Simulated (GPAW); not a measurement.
The system is SmBr2.

```xyz
3
Lattice="0.0000 3.7509 3.7509 3.7509 0.0000 3.7509 3.7509 3.7509 0.0000" Properties=species:S:1:pos:R:3 pbc="T T T"
Sm    0.0000    0.0000    0.0000
Br    1.8755    1.8755    1.8755
Br    5.6264    5.6264    5.6264
```

The cell comes from a database or a generator and needn't be the stable form of this composition.

* Program: GPAW 26.7.0
* Task: relaxation of cell and atoms
* Functional: LDA
* Potentials or basis: the program's PAW data sets (release 1.2.1) made for this functional
* Cutoff: 800 eV
* Basis: pw
* k mesh: 5 × 5 × 5
* Occupations: fermi-dirac, width 0.05 eV
* Spin: collinear spin, ferromagnetic start
* Starting moments: [5.0, 0.0, 0.0] μB

At the start: pressure -4.3 GPa; volume 35.18 Å³/atom.

Question: How do energy, volume and symmetry change on relaxing?

Answer: Over 5 steps the energy falls by 83.7 meV/atom and the volume is 29.91 Å³/atom (-15.0 %); space group Fm-3m (No. 225, to 0.05 Å); moment 6.00 μB per cell.

Step by step:
| step | energy change (eV) | largest force (eV/Å) | pressure (GPa) | volume (Å³) |
| --- | --- | --- | --- | --- |
| 1 | 0.0000 | 0.0000 | -4.33 | 105.55 |
| 2 | -0.0375 | 0.0000 | -4.09 | 104.12 |
| 3 | -0.2358 | 0.0000 | 1.61 | 86.31 |
| 4 | -0.2504 | 0.0000 | -0.29 | 90.39 |
| 5 | -0.2512 | 0.0000 | -0.01 | 89.73 |

Final structure:
```
Sm Br
1.0
     0.00000    3.55329    3.55329
     3.55329    0.00000    3.55329
     3.55329    3.55329    0.00000
Sm Br
1 2
Cartesian
  0.0000 0.0000 0.0000
  1.7766 1.7766 1.7766
  5.3299 5.3299 5.3299
```

Caveat: one-centre terms of the f shell are cut off; the magnetic or orbital state may not be the lowest; each step starts from the last one's moments, so a moment once lost doesn't come back; the real-space grid changes only in steps as the cell moves; without U or exact exchange the f levels are misplaced, which can close gaps and shift moments and volumes.

The LDA cell relaxation behind this (3 atoms in its input) took 8.4 min of wall time on one thread of Arm Neoverse V1. The host was shared with other jobs.
